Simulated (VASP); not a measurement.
Set up this calculation in VASP 6.6.1, as the native input.

```yaml
Task: single point
Functional: PBEsol
Dispersion: D3(BJ)
Potentials_or_basis: VASP PAW PBE potentials, release 64 (S, W_sv)
Cutoff: 520 eV
k_mesh: 12 × 12 × 1
Occupations: gaussian, width 0.04 eV
Spin: no spin polarisation
Dipole_correction: yes
Further_INCAR_settings: ALGO = Fast; EDIFF = 1e-06; NBANDS = 20
```

The structure of WS2 lies in POSCAR:

```
WS2
1.0
    3.1236314886      0.0000000000      0.0000000000
   -1.5618157443      2.7051442212      0.0000000000
    0.0000000000      0.0000000000     21.3400000000
S W
2 1
Direct
    0.6666666667      0.3333333333      0.3557965157
    0.6666666667      0.3333333333      0.5030961513
    0.3333333333      0.6666666667      0.4294865157
```

The cell was built by a generator and needn't be a form met in nature.

These files were run (other wordings do the same):

INCAR

```
SYSTEM = WS2
PREC = Accurate
ENCUT = 520
EDIFF = 1E-6
ISMEAR = 0
SIGMA = 0.04
LREAL = .False.
LASPH = .True.
NELM = 100
ALGO = Fast
ISIF = 2
LWAVE = .False.
LCHARG = .False.
LDIPOL = .True.
IDIPOL = 3
DIPOL = 0.5 0.5 0.429
GGA = PS
IVDW = 12
NBANDS = 20
```

KPOINTS

```
Automatic mesh
0
Gamma
  12 12 1
  0 0 0
```

Potentials or basis: VASP PAW PBE potentials, release 64 (S, W_sv).

Launch:

```sh
$ cat potpaw_PBE.64/S/POTCAR potpaw_PBE.64/W_sv/POTCAR > POTCAR
$ mpirun -np 1 vasp_std > vasp.out
```

Results of the run:

The largest force is 0.054 eV/Å. The band gap on the k mesh is 1.99 eV, indirect (least direct gap 2.04 eV). The dispersion energy per atom is -0.253 eV.

Caveat: the PAW data sets were made with another functional, which shifts forces and pressure a little; spin-orbit coupling is left out, which moves the levels of the heavy elements.

Run time: 94 s on 1 thread of AMD EPYC 7R43 64-Core Processor (Zen 3), on a shared host, peak memory 0.27 GiB.
